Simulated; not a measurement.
# Pressure against volume in AlN

The structure comes from a generated guess, relaxed at this level; another structure or a mixture of phases may lie lower.

The calculation used an electronic-structure code, DFT PBE, scalar-relativistic, plane waves, PAW. Cutoff 420 eV, Γ-centred 10×10×10 mesh (2-atom cell), Gaussian smearing of 0.02 eV, no spin polarisation.

Space group F-43m (No. 216). a = 4.403 Å, b = 4.403 Å, c = 4.403 Å, α = 90.00°, β = 90.00°, γ = 90.00°
```tsv
atom	site	symmetry	x	y	z
Al	4a	-43m	0.0000	0.0000	0.0000
N	4d	-43m	0.2500	0.2500	0.7500
```

The cell was set to several volumes, with shape and atoms relaxed at each where symmetry leaves them free. Pressure is positive in compression, and energies count from the lowest row.

| row | V (Å³/atom) | P (GPa) | ΔE (meV/atom) | gap on mesh (eV) |
| --- | --- | --- | --- | --- |
| 1 | 9.391 | 31.54 | 113.6 | 3.37 |
| 2 | 9.711 | 21.81 | 60.6 | 3.36 |
| 3 | 10.031 | ? | ? | ? |
| 4 | 10.351 | 6.22 | 6.1 | 3.33 |
| 5 | 10.672 | -0.01 | 0.0 | 3.31 |
| 6 | 10.992 | -5.38 | 5.6 | 3.29 |
| 7 | 11.312 | -10.02 | 21.0 | 3.28 |
| 8 | 11.739 | -15.22 | 54.9 | 3.18 |

Question: Find B = −V·ΔP/ΔV from rows 4 and 6 and from rows 1 and 2, and from the two its slope B′ and its value B0 at zero pressure.

Answer: Rows 4 and 6 give −(10.351 + 10.992)/2 × (-5.38 − (6.22))/(10.992 − 10.351) = 193.1 GPa at a mean pressure of 0.42 GPa. Rows 1 and 2 give −(9.391 + 9.711)/2 × (21.81 − (31.54))/(9.711 − 9.391) = 290.4 GPa at a mean pressure of 26.67 GPa. So B′ = (290.4 − 193.1)/(26.67 − (0.42)) = 3.71 and B0 = 193.1 − 3.71 × (0.42) = 191.5 GPa. A third-order Birch–Murnaghan fit to all the energies gives B0 = 192.6 GPa and B′ = 3.9.

Question: Estimate the pressure and energy of row 3.

Answer: From row 5, V0 = 10.672 × (1 + (-0.01)/191.5) = 10.671 Å³/atom. Murnaghan's form P = (B0/B′)·[(V0/V)^B′ − 1] gives (191.5/3.71) × [(10.671/10.031)^3.71 − 1] = 13.31 GPa; the computed pressure is 13.44 GPa, so the estimate is off by -0.13 GPa. The work of compression from row 4, with the mean of the two pressures, gives ΔE = 6.1 + (13.31 + 6.22)/2 × (10.351 − 10.031)/160.2 × 1000 = 25.6 meV/atom (1 eV/Å³ = 160.2 GPa); the computed value is 25.5 meV/atom.

Question: Fit the gap against pressure through the other rows and estimate it at the computed pressure of row 3.

Answer: Over the 7 rows the mean pressure is 4.1343 GPa and the mean gap is 3.303 eV. The sums of products of deviations are S_xx = 1750 and S_xy = 5.701, so the slope is 5.701/1750 = 0.003258 (r = 0.87, rms misfit 0.03 eV). At 13.44 GPa the line gives 3.303 + (0.003258) × (13.44 − 4.1343) = 3.33 eV. The computed value is 3.35 eV, so the line is off by -0.02 eV, no more than the largest miss among the fitted rows (0.06 eV). The rows follow a line poorly: the gap bends, or the lowest transition changes along the series.

Kohn–Sham gaps at this level usually fall short of measured ones. All volumes keep the k mesh of the relaxed cell. A later test with randomly moved atoms came back to the same energy, though modes that don't fit the test's cell weren't probed.

Wall-clock times with 2 atoms in the input, where recorded: PBE single point (7 runs), 0.99 to 1.2 s each; PBE cell relaxation (2 runs), 3 to 5 s each. They ran on one thread of Arm Neoverse V1. Launch command: `dft run input.yaml --threads 1 --pin off --max-ram 2560MiB --backend cpu --events-out ev --progress --plain --runs-dir out`. Each time covers all that its run computed. The hosts were shared, so the times are rough. The program was a development build.
